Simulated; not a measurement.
AlAu: from a trial structure to a relaxed crystal

Level of theory: DFT PBE, scalar-relativistic, plane waves, PAW. Cutoff 420 eV, Γ-centred k mesh, Gaussian smearing, no spin polarisation in the final step.

The start puts AlAu on the sites of a reported HCl cell (Fmmm, No. 69), with Al in place of H, Au in place of Cl, at a guessed volume.

```xyz
2
Lattice="0.0000 2.6598 2.8388 2.5007 0.0000 2.8388 2.5007 2.6598 0.0000" Properties=species:S:1:pos:R:3 pbc="T T T"
Al    0.0000    0.0000    0.0000
Au    2.5007    2.6598    2.8388
```

Steps on the 18×18×18 mesh (2 atoms). 5 of 6 steps are shown, and the free energy counts from the last. Trial steps that were taken back and renewals of the plane-wave basis can be among the rows.

| step | ΔF (meV/atom) | V (Å³/atom) | P (GPa) |
| --- | --- | --- | --- |
| 1 | 53.9 | 18.88 | 3.02 |
| 2 | 13.6 | 19.00 | 0.68 |
| 3 | 4.1 | 18.54 | 2.39 |
| 4 | 0.2 | 18.97 | 0.14 |
| 6 | 0.0 | 19.00 | 0.00 |

A final relaxation ran on a 18×18×18 mesh. The relaxed crystal, Fm-3m (No. 225):

```cif
data_structure
_symmetry_space_group_name_H-M 'Fm-3m'
_symmetry_Int_Tables_number 225
_cell_length_a 5.3368
_cell_length_b 5.3368
_cell_length_c 5.3368
_cell_angle_alpha 90.000
_cell_angle_beta 90.000
_cell_angle_gamma 90.000
_cell_volume 152.00
loop_
_atom_site_label
_atom_site_type_symbol
_atom_site_symmetry_multiplicity
_atom_site_Wyckoff_symbol
_atom_site_fract_x
_atom_site_fract_y
_atom_site_fract_z
_atom_site_occupancy
Al1 Al 4 a 0.00000 0.00000 0.00000 1
Au1 Au 4 b 0.50000 0.00000 0.00000 1
```

| Property | Result |
| --- | --- |
| Volume per atom | 19.00 Å³ |
| Density | 9.79 g/cm³ |
| Energy over the elements | -0.26 eV/atom |
| Gap on the 18×18×18 mesh | 0 eV (a metal) |

Energies over the elements count from the elements' standard structures at the same level, with no empirical corrections.

The final run used a 18×18×18 mesh on its 2-atom cell and 0.10 eV smearing. The k mesh leaves about 4 meV/atom of noise in metals. Spin–orbit coupling is left out.

Symmetry constrained the relaxation, so the result can be a saddle point.

Cost: 2 runs of about 2.5 core-minutes in all, on Arm Neoverse V1 (shared hosts).